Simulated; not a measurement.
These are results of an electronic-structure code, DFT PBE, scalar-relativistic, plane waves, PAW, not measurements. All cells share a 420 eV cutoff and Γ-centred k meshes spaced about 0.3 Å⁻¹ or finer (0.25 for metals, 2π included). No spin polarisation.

These relaxed cells of Mg3Au both derive from the fcc lattice, more or less distorted, and differ in how Mg and Au are arranged on its sites.

Cell 1.

```
Mg Au
1.0
    -2.19578    2.19578    3.99695
     2.19578   -2.19578    3.99695
     2.19578    2.19578   -3.99695
Mg Au
3 1
Cartesian
  0.0000 2.1958 1.9985
  2.1958 0.0000 1.9985
  0.0000 0.0000 3.9969
  0.0000 0.0000 0.0000
```

Cell 2.

```
Mg Au
1.0
     4.26791    0.00000    0.00000
     0.00000    4.26791    0.00000
     0.00000    0.00000    4.26791
Mg Au
3 1
Direct
  0.00000 0.00000 0.50000
  0.50000 0.00000 0.00000
  0.00000 0.50000 0.00000
  0.50000 0.50000 0.50000
```

Question: Which of the two orders is favoured, and by what margin per atom?

Answer: Cell 2 (Pm-3m) is lower; cell 1 (I4/mmm) lies 17 meV/atom higher. Cell 2, 19.4 Å³/atom, no gap on its mesh: around Mg lie 4 Au at 3.02 Å and 8 Mg at 3.02 Å; Au is surrounded by 12 Mg at 3.02 Å. Cell 1, 19.3 Å³/atom, no gap on its mesh: Mg on a site of symmetry -4m2 is surrounded by 4 Au at 2.97 Å and 8 Mg at 2.97–3.11 Å; Mg on a site of symmetry 4/mmm is surrounded by 8 Mg at 2.97 Å and 4 Au at 3.11 Å; Au is surrounded by 12 Mg at 2.97–3.11 Å. Another cell of the search lies lower still, by 59 meV/atom.

For metals, differences of a few meV/atom aren't resolved. Spin–orbit coupling, which can matter for Au, is left out. Cells relaxed within their symmetry can be saddle points. Other orderings may lie lower.

Timing: 3 of the runs behind this (PBE cell relaxation; inputs of 4 to 16 atoms) took 9.7 to 85 s of wall time each, on 1 to 4 threads of AMD EPYC 7R43 (Zen 3). Launch command of the longest: `dft run input.yaml --threads 1 --pin off --max-ram 2560MiB --backend cpu --events-out ev --progress --plain --runs-dir out`. The hosts were shared, and the program was a development build.
